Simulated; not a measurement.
# Guessed and relaxed cells of GaSb5P

Recipe of this trial structure of GaSb5P: random cell by space group and Wyckoff sites (Amm2, No. 38). Its size is a rough estimate.

start.cif

```cif
data_structure
_symmetry_space_group_name_H-M 'Amm2'
_symmetry_Int_Tables_number 38
_cell_length_a 8.8206
_cell_length_b 7.7675
_cell_length_c 5.3261
_cell_angle_alpha 90.000
_cell_angle_beta 90.000
_cell_angle_gamma 90.000
_cell_volume 364.91
loop_
_atom_site_label
_atom_site_type_symbol
_atom_site_symmetry_multiplicity
_atom_site_Wyckoff_symbol
_atom_site_fract_x
_atom_site_fract_y
_atom_site_fract_z
_atom_site_occupancy
Ga1 Ga 2 b 0.50000 0.00000 0.00627 1
Sb1 Sb 8 f 0.68549 0.20917 0.77374 1
Sb2 Sb 2 b 0.50000 0.00000 0.51176 1
P1 P 2 a 0.00000 0.00000 0.41812 1
```

Theory: DFT PBE, scalar-relativistic, plane waves, PAW. Cutoff 420 eV, Gaussian smearing, Γ-centred meshes. Cell and atoms relax first on a coarse mesh, the cell is then made exact in the group found at 0.06 to 0.08 Å, and last on a converged mesh; the steps can't lower the symmetry of their start. No spin polarisation.

end.cif

```cif
data_structure
_symmetry_space_group_name_H-M 'Amm2'
_symmetry_Int_Tables_number 38
_cell_length_a 7.4326
_cell_length_b 8.5431
_cell_length_c 6.1422
_cell_angle_alpha 90.000
_cell_angle_beta 90.000
_cell_angle_gamma 90.000
_cell_volume 390.02
loop_
_atom_site_label
_atom_site_type_symbol
_atom_site_symmetry_multiplicity
_atom_site_Wyckoff_symbol
_atom_site_fract_x
_atom_site_fract_y
_atom_site_fract_z
_atom_site_occupancy
Ga1 Ga 2 b 0.50000 0.00000 0.83528 1
Sb1 Sb 8 f 0.78027 0.73368 0.30589 1
Sb2 Sb 2 b 0.50000 0.00000 0.31060 1
P1 P 2 a 0.00000 0.00000 0.66165 1
```

The symmetry stays Amm2 (No. 38). The volume per atom grows by 6.9 %, from 26.1 to 27.9 Å³. The shortest distance goes from 2.62 Å (Ga–Sb) to 2.73 Å (Sb–P). The end is written in a standard setting, so origin, axes and order of atoms can differ from the start's.

| Quantity | Value |
| --- | --- |
| Volume per atom | 27.86 Å³ |
| Density | 6.04 g/cm³ |
| Formation energy | +0.22 eV/atom |
| Gap on the 4×6×6 mesh of the 7-atom cell | 0 eV (a metal) |

Formation energies are uncorrected and refer to the elements' standard structures at the same level. The references include black phosphorus. The separate elements lie lower, so it is unstable against them.

The last run used Gaussian smearing of 0.10 eV. Spin–orbit coupling, which can matter for Sb, is left out. The cell is a metal run without spin; a magnetic state may lie lower. The reference form of P is held partly by dispersion forces, which this level lacks. Symmetry constrained the relaxation, so the result can be a saddle point. Another cell of the same search, in P-3m1, lies 232 meV/atom lower, so this cell isn't the stable form at this level.

Timing: 3 of the runs behind this (PBE cell relaxation; inputs of 7 to 14 atoms) needed 4.3 to 20 min of wall time each, on one thread of Arm Neoverse V2. Launch command: `dft run input.yaml --threads 1 --pin off --max-ram 2560MiB --backend cpu --events-out ev --progress --plain --runs-dir out`. The hosts were shared, and the program was a development build.
